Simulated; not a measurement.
ScAl₃N₃ polymorphs, one row open

Computed with DFT PBE, scalar-relativistic, plane waves, PAW. Settings: cutoff 420 eV, Γ-centred meshes spaced at most about 0.3 Å⁻¹, and about 0.25 Å⁻¹ or finer for metals (2π included), Gaussian smearing. No spin polarisation.

These are static total energies at zero pressure. Rows are sorted by volume; energies count from the lowest form computed. Coordination counts N atoms around Al and Sc (those within 1.25 times the shortest such distance or 1.15 times the sum of covalent radii; a plus sign parts nearer from farther groups; a slash parts the counts of unlike sites).

| row | form | source | atoms | coordination | V (Å³/atom) | gap on mesh (eV) | ΔE (meV/atom) |
| --- | --- | --- | --- | --- | --- | --- | --- |
| 1 | I4mm | invented | 7 | Sc 5, Al 4/1+4 | 10.7 | 0 | ? |
| 2 | P1 | invented | 7 | Sc 3, Al 3 | 13.0 | 0 | 0 |
| 3 | Cm | invented | 7 | Sc 3, Al 3 | 13.1 | 0 | 4 |
| 4 | Cm | invented | 7 | Sc 4, Al 2/3 | 13.3 | 0 | 8 |
| 5 | R3m | invented | 7 | Sc 3, Al 3 | 15.5 | 0 | 110 |

The cell of row 1:

```xyz
7
Lattice="-2.1718 2.1718 3.9759 2.1718 -2.1718 3.9759 2.1718 2.1718 -3.9759" Properties=species:S:1:pos:R:3 pbc="T T T"
Sc    0.0000    0.0000    5.5552
Al    0.0000    2.1718    3.6626
Al    2.1718    0.0000    3.6626
Al    0.0000    0.0000    1.7403
N     0.0000    0.0000    7.7582
N     0.0000    2.1718    1.6913
N     2.1718    0.0000    1.6913
```

Problem. Estimate the missing energy, and say where the row ranks.

Solution. 105 meV/atom, which puts it above row 4 and level, within the accuracy, with row 5. Counting N atoms around Al and Sc, row 1 has Sc 5, Al 4/1+4 and the lowest form (row 2) has Sc 3, Al 3.

An observed structure of this formula, if there is one, may be missing.

The k mesh leaves some 4 meV/atom of noise in the energy of each metallic cell. A magnetic state wasn't ruled out in cells without spin, among them P1, Cm at 13.1 Å³/atom, Cm at 13.3 Å³/atom, I4mm, R3m. Cells relaxed within their symmetry can be saddle points. Some types were kept out of the candidates beforehand, so the set may lack a known form.
